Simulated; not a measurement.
TiNiO₃, relaxation

Input:

```yaml
crystal:
  lattice:
    - [5.0285598, 0.0, 0.0]
    - [-2.5142804, 4.354864, 0.0]
    - [-2.5142804, 1.45162133, 4.64206824]
  atoms:
    - { symbol: Ni, position: [0.35542, 0.64458, 0.06626] }
    - { symbol: Ni, position: [0.64458, 0.35542, 0.93374] }
    - { symbol: Ti, position: [0.14645, 0.85355, 0.43935] }
    - { symbol: Ti, position: [0.85355, 0.14645, 0.56065] }
    - { symbol: O, position: [0.5623, 0.7786, 0.73455] }
    - { symbol: O, position: [0.2214, 0.04915, 0.73455] }
    - { symbol: O, position: [0.95085, 0.4377, 0.73455] }
    - { symbol: O, position: [0.4377, 0.2214, 0.26545] }
    - { symbol: O, position: [0.7786, 0.95085, 0.26545] }
    - { symbol: O, position: [0.04915, 0.5623, 0.26545] }
  symmetry: { detect: false, time_reversal: true }
kpoints:
  mp_grid: { grid: [4, 4, 4], shift: [0, 0, 0] }
magnetization:
  spin_polarized: true
scf:
  occupations: { method: cold, width: 0.0268 }
  lower_state_search: "off"
hamiltonian:
  pseudopotentials: { kind: paw }
  xc: pbe
  hubbard:
    projectors: all-electron-ortho-atomic
    sites:
      - { species: Ni, l: d, u_eff: 2.63 }
      - { species: Ti, l: d, u_eff: 6.87 }
basis:
  ecutwfc: 420
  fft_grid_basis: typed
relax:
  max_steps: 40
  cell: { p_target: 20.0 }
  f_tol: 0.03
output:
  forces: true
  stress: true
  eigenvalues: true
  bader: true
  populations: true
  elf: true
  write_potential: true
  volumetric_format: npy
  dos:
    e_range: [-12, 8]
    de: 0.05
    projected: { site_lists: { Ni: [Ni], O: [O], Ti: [Ti] } }
checkpoint:
  read: saved_state
```

Launch command:

```bash
dft run input.yaml --threads 2 --pin off --max-ram 4096MiB --backend cpu --events-out ev --progress --plain --runs-dir out
```

Origin of the cell: a known structure type with other elements, at an estimated volume, so it need not be a known compound.

The saved state is a converged single point of the same cell, with its larger moments on Ni1 up, Ni2 up.

The program first moved the atoms by about 0.01 Å at random, to leave a saddle point that the symmetry would hold.

Output (shortened):

```
Ni: projections on atomic orbitals take those of the free atom [Ne] 3s2 3p6 3d8 4s2, of charge +0.00 (hamiltonian.pseudopotentials.projection_atoms); the dataset's partial waves leave at most […]
Ti: projections on atomic orbitals take those of the free atom [Ne] 3s2 3p6 3d2 4s2, of charge +0.00 (hamiltonian.pseudopotentials.projection_atoms); the dataset's partial waves leave at most […]
O: projections on atomic orbitals take those of the free atom [He] 2s2 2p4, of charge +0.00 (hamiltonian.pseudopotentials.projection_atoms); the dataset's partial waves leave at most 1.9e-8 o […]
band count auto-derived: 62 (N_el = 96.0; filled up to band 48; 58 by the electrons, moments and atoms)
the start keeps a symmetry that the run doesn't impose, so 10 atoms are moved at random by 1.00e-2 Å, to let the relaxation leave a saddle point. relax.escape_saddle: false keeps them in place
Pseudopotentials: kind: paw
Pseudopotential: Ni, paw, valence charge 18, recommended cutoff 420 eV (normal), Ni.paw
Pseudopotential: Ti, paw, valence charge 12, recommended cutoff 420 eV (normal), Ti.paw
Pseudopotential: O, paw, valence charge 6, recommended cutoff 420 eV (normal), O.paw
Functional definition: PBE
  exchange = pbe_x(kappa = kappa, mu = beta*pi^2/3)
[… 13 lines left out …]
Initial density: read from a saved state, or passed on in memory by an earlier SCF of this step, an earlier step, the calling program or the single point that the run made first
Functional: x = pbe(κ = 0.804, μ = 0.219515), c = pbe(β = 0.066725)
SCF iter   1: F=—  HF=-20074.729693 eV  Δρ=3.36e-2  dr2=5.81e-2  dr2_m=3.27e-1  M=4.000 μB ∫|m|=4.159 μB
SCF iter   2: F=—  HF=-20075.444771 eV  S|Δr|=    0.00e0  Δρ=2.37e-2  dr2=2.89e-2  dr2_m=1.61e-1  M=4.000 μB ∫|m|=4.122 μB
SCF iter   3: F=—  HF=-20076.567892 eV  S|Δr|=    0.00e0  Δρ=8.01e-4  dr2=6.65e-4  dr2_m=1.70e-4  M=4.000 μB ∫|m|=4.080 μB
SCF iter   4: F=—  HF=-20076.569312 eV  S|Δr|=    0.00e0  Δρ=3.87e-4  dr2=1.79e-4  dr2_m=4.29e-5  M=4.000 μB ∫|m|=4.079 μB
SCF iter   5: F=—  HF=-20076.569745 eV  S|Δr|=    0.00e0  Δρ=2.52e-4  dr2=1.04e-4  dr2_m=3.19e-6  M=4.000 μB ∫|m|=4.079 μB
SCF iter   6: F=—  HF=-20076.569738 eV  S|Δr|=    0.00e0  Δρ=6.79e-5  dr2=1.33e-5  dr2_m=6.36e-7  M=4.000 μB ∫|m|=4.079 μB
SCF iter   7: F=—  HF=-20076.569742 eV  S|Δr|=    0.00e0  Δρ=6.15e-5  dr2=5.31e-6  dr2_m=3.54e-7  M=4.000 μB ∫|m|=4.079 μB
SCF iter   8: F=—  HF=-20076.569742 eV  S|Δr|=    0.00e0  Δρ=2.07e-5  dr2=6.44e-7  dr2_m=6.50e-8  M=4.000 μB ∫|m|=4.079 μB
SCF iter   9: F=-20076.569743 eV  HF=-20076.569743 eV  S|Δr|=    0.00e0  Δρ=8.76e-6  dr2=6.65e-8  dr2_m=1.43e-8  M=4.000 μB ∫|m|=4.079 μB
relax step   1: F+E_penalty+E_count = -20076.573979 eV  Δ(F+E_penalty+E_count) = +0.000e0 eV  max|allowed force component| = 1.147e0 eV/Å  Δτ_max = 0.0000 Å  P = +11.416 GPa  Ω = 101.655 Å³ […]
relax step   2: F+E_penalty+E_count = -20076.534563 eV  Δ(F+E_penalty+E_count) = +3.942e-2 eV  max|allowed force component| = 6.460e-1 eV/Å  Δτ_max = 0.0391 Å  P = +17.245 GPa  Ω = 97.790 Å³ […]
relax step   3: F+E_penalty+E_count = -20076.363504 eV  Δ(F+E_penalty+E_count) = +1.711e-1 eV  max|allowed force component| = 1.165e-1 eV/Å  Δτ_max = 0.0376 Å  P = +21.034 GPa  Ω = 95.575 Å³ […]
relax step   4: F+E_penalty+E_count = -20076.423808 eV  Δ(F+E_penalty+E_count) = -6.030e-2 eV  max|allowed force component| = 6.139e-2 eV/Å  Δτ_max = 0.0048 Å  P = +19.848 GPa  Ω = 96.045 Å³ […]
relax step   5: F+E_penalty+E_count = -20076.419412 eV  Δ(F+E_penalty+E_count) = +4.396e-3 eV  max|allowed force component| = 1.987e-2 eV/Å  Δτ_max = 0.0070 Å  P = +20.090 GPa  Ω = 96.005 Å³ […]
relax step   6: F+E_penalty+E_count = -20076.421945 eV  Δ(F+E_penalty+E_count) = -2.533e-3 eV  max|allowed force component| = 1.321e-3 eV/Å  Δτ_max = 0.0022 Å  P = +20.004 GPa  Ω = 96.026 Å³ […]
relax step   7: F+E_penalty+E_count = -20076.403841 eV  Δ(F+E_penalty+E_count) = +1.810e-2 eV  max|allowed force component| = 2.113e-3 eV/Å  Δτ_max = 0.0000 Å  P = +19.688 GPa  Ω = 96.026 Å³  stress off target by 4.37e-1 GPa […]
relax step   8: F+E_penalty+E_count = -20076.387962 eV  Δ(F+E_penalty+E_count) = +1.588e-2 eV  max|allowed force component| = 3.473e-3 eV/Å  Δτ_max = 0.0009 Å  P = +20.028 GPa  Ω = 95.892 Å³ […]
relax step   9: F+E_penalty+E_count = -20076.389105 eV  Δ(F+E_penalty+E_count) = -1.142e-3 eV  max|allowed force component| = 4.926e-4 eV/Å  Δτ_max = 0.0002 Å  P = +20.000 GPa  Ω = 95.902 Å³ […]
relax step  10: F+E_penalty+E_count = -20076.388319 eV  Δ(F+E_penalty+E_count) = +7.854e-4 eV  max|allowed force component| = 5.136e-4 eV/Å  Δτ_max = 0.0000 Å  P = +19.994 GPa  Ω = 95.902 Å³  stress off target by 1.23e-2 GPa […]
WARN: the relaxation ended near the 6 symmetry operations of its rattled start. A stable structure does so, and so can a saddle point along a move or strain that wasn't checked. `relax.random […]
SCF 11 converged in 6 iterations: F = -20076.388319 eV  dr2 = 6.99e-11
basis re-selected at this cell: Δ(F+E_penalty+E_count) = +7.854e-4 eV, ΔP = -0.005 GPa vs the last step (what re-selecting the basis moved, of the pressure what is left beyond the Pulay corre […]
SCF converged after 6 iterations
Stability not checked: this state was not tested for a lower state beside it, because cold or Methfessel-Paxton smearing, or corrected tetrahedra, fill the levels in a way that the test cannot read (fill_not_monotonic; […]
Magnetization: 4.0000 μB (50.0000 up, 46.0000 down)
Absolute magnetization: 4.0813 μB (∫|ρ↑−ρ↓|, with the PAW one-centre terms)
Spin contamination: 0.0090 ħ² per cell (⟨S²⟩ above its minimum at these occupations)
Per-site moments (μB) at R_I (Å): [(1.585395, 0.819685), (1.585395, 0.819685), (0.070327, 0.775898), (0.070327, 0.775898), (0.074721, 0.775899), (0.074721, 0.775898), (0.074721, 0.775899), (0 […]
Free energy (F): -20076.388319 eV
Harris-Foulkes:  -20076.388319 eV  (|F-HF|=3.64e-12)
Internal energy: -20076.388319 eV  (E = F + TS)
E sigma→0 (E₀):  -20076.388319 eV
Fermi energy:    13.013005 eV
--- Per-component energies (eV) ---
  E_band       = -1061.269796
  E_kinetic    = 2160.405491
  E_local      = -11875.521714  (includes V_loc(G=0)·N_el)
  E_nonlocal   = 1574.587426
  E_hartree    = 4860.565280
  E_xc         = -809.114798
  E_vxc        = -1030.118352  (∫ρ·V_xc dr)
  E_hubbard    = 11.764781  (on-site DFT+U / exact-exchange correction)
  E_vhub       = -12.415375  (the Hubbard potential's part of the band-sum identity)
  E_paw        = -6300.893444  (= ΣΔE_a)
  E_vpaw       = -1599.353891  (= ΣTr[D̂ρ^β])
  E_aug_tail   = 0.016610  (compensation charges beyond the density's cutoff)
  E_ewald      = -9698.197951
  E_smearing   = -0.000000  (= −TS)
  Σ components = -20076.388319   (vs F -20076.388319, Δ=0.00e0)
--- Forces (eV/Å), atoms counted from 1 ---
  atom   1  Ni    -0.000010    -0.000010     0.000513
  atom   2  Ni    -0.000010     0.000012    -0.000514
  atom   3  Ti     0.000057    -0.000029    -0.000170
  atom   4  Ti    -0.000037     0.000018     0.000110
  atom   5  O      0.000203    -0.000086     0.000042
  atom   6  O      0.000038     0.000188     0.000049
  atom   7  O     -0.000195    -0.000103     0.000072
  atom   8  O     -0.000213     0.000080    -0.000023
  atom   9  O     -0.000001    -0.000198    -0.000033
  atom  10  O      0.000169     0.000127    -0.000047
  max |Σ_I F_I| component: 1.20e-7 eV/Å
--- Stress (GPa, compression-positive) ---
       19.997672       0.000051       0.000055
        0.000062      19.997507      -0.000015
        0.000050      -0.000011      19.987705
  P = ⅓ Tr σ = 19.9943 GPa (199.943 kbar)
Occupation matrices written to <dir>
--- Relaxed structure (8 steps of the walk, 8 accepted, 2 SCFs on fresh bases) ---
  F+E_penalty+E_count = -20076.388319 eV   max|allowed force component| = 5.136e-4 eV/Å   (the final SCF, on the basis selected at the relaxed cell)
  cell:  # Å, volume = 95.9016 Å³
    - [4.997039, -2.183e-6, 9.752e-7]
    - [-2.498522, 4.327560, 2.249e-8]
    - [-2.498520, 1.442521, 4.434760]
  atoms:
    - { symbol: Ni, position: [0.352595, 0.648484, 0.057040] }
    - { symbol: Ni, position: [0.648272, 0.352807, 0.944072] }
    - { symbol: Ti, position: [0.145452, 0.855626, 0.435615] }
    - { symbol: Ti, position: [0.855414, 0.145665, 0.565498] }
    - { symbol: O, position: [0.557292, 0.762611, 0.743119] }
    - { symbol: O, position: [0.238467, 0.052977, 0.743119] }
    - { symbol: O, position: [0.948101, 0.443786, 0.743119] }
    - { symbol: O, position: [0.443574, 0.238680, 0.257993] }
    - { symbol: O, position: [0.762398, 0.948314, 0.257993] }
    - { symbol: O, position: [0.052765, 0.557505, 0.257993] }
--- Löwdin populations: 10 sites ---
  site symbol       q [e]    m [muB]
     0     Ni     16.8108     1.5743
     1     Ni     16.8108     1.5743
     2     Ti     10.4581     0.1199
     3     Ti     10.4581     0.1199
     4      O      6.8396     0.1012
     5      O      6.8396     0.1012
     6      O      6.8396     0.1012
     7      O      6.8396     0.1012
     8      O      6.8396     0.1012
     9      O      6.8396     0.1012
  spilling = 0.004421 (of n_electrons = 96.000000)
--- Bader charges: 10 sites ---
  site symbol  charge [e]  shift [e]    m [muB]
     0     Ni      1.2627     0.0065     1.6283
     1     Ni      1.2627     0.0065     1.6283
     2     Ti      2.4109     0.0048     0.0980
     3     Ti      2.4110     0.0048     0.0980
     4      O     -1.2246     0.0038     0.0912
     5      O     -1.2246     0.0038     0.0912
     6      O     -1.2246     0.0038     0.0912
     7      O     -1.2245     0.0038     0.0912
     8      O     -1.2245     0.0038     0.0912
     9      O     -1.2246     0.0038     0.0912
  estimated error of the sums over rays = 5.0e-4 e
```

Before:

Space group R-3 (No. 148); the run's cell has a = 5.029 Å, b = 5.029 Å, c = 5.475 Å, α = 62.66°, β = 117.34°, γ = 120.00°. Shortest distances: O–Ti 1.85 Å, Ni–O 2.06 Å, O–O 2.57 Å, Ni–Ti 2.91 Å, Ti–Ti 2.96 Å, Ni–Ni 2.97 Å.

The relaxed structure.

Space group R-3 (No. 148); the run's cell has a = 4.997 Å, b = 4.997 Å, c = 5.291 Å, α = 61.82°, β = 118.18°, γ = 120.00°. Shortest distances: O–Ti 1.88 Å, Ni–O 1.99 Å, O–O 2.60 Å, Ni–Ti 2.76 Å, Ni–Ni 2.93 Å, Ti–Ti 2.94 Å.

```
Enthalpy lowered by                                     : 53.3 meV/atom
Volume change                                           : -5.66 %
Final pressure                                          : 19.99 GPa
Relaxation steps listed                                 : 10
Site moments at the end (small spheres, which read low) : Ni1 +1.6, Ni2 +1.6 μB
Total moment                                            : 4.00 μB
```

Caveats: the displaced walk ended near the symmetry of the start; the magnetic state was chosen at the start cell and may not be the lowest after relaxing; the program displaced the start to leave a saddle point.

It ran for 6.7 min on 2 threads of Intel(R) Xeon(R) Platinum 8259CL CPU @ 2.50GHz (Skylake/Cascade Lake), with other jobs on the host, peak memory 0.79 GiB, from a saved density.
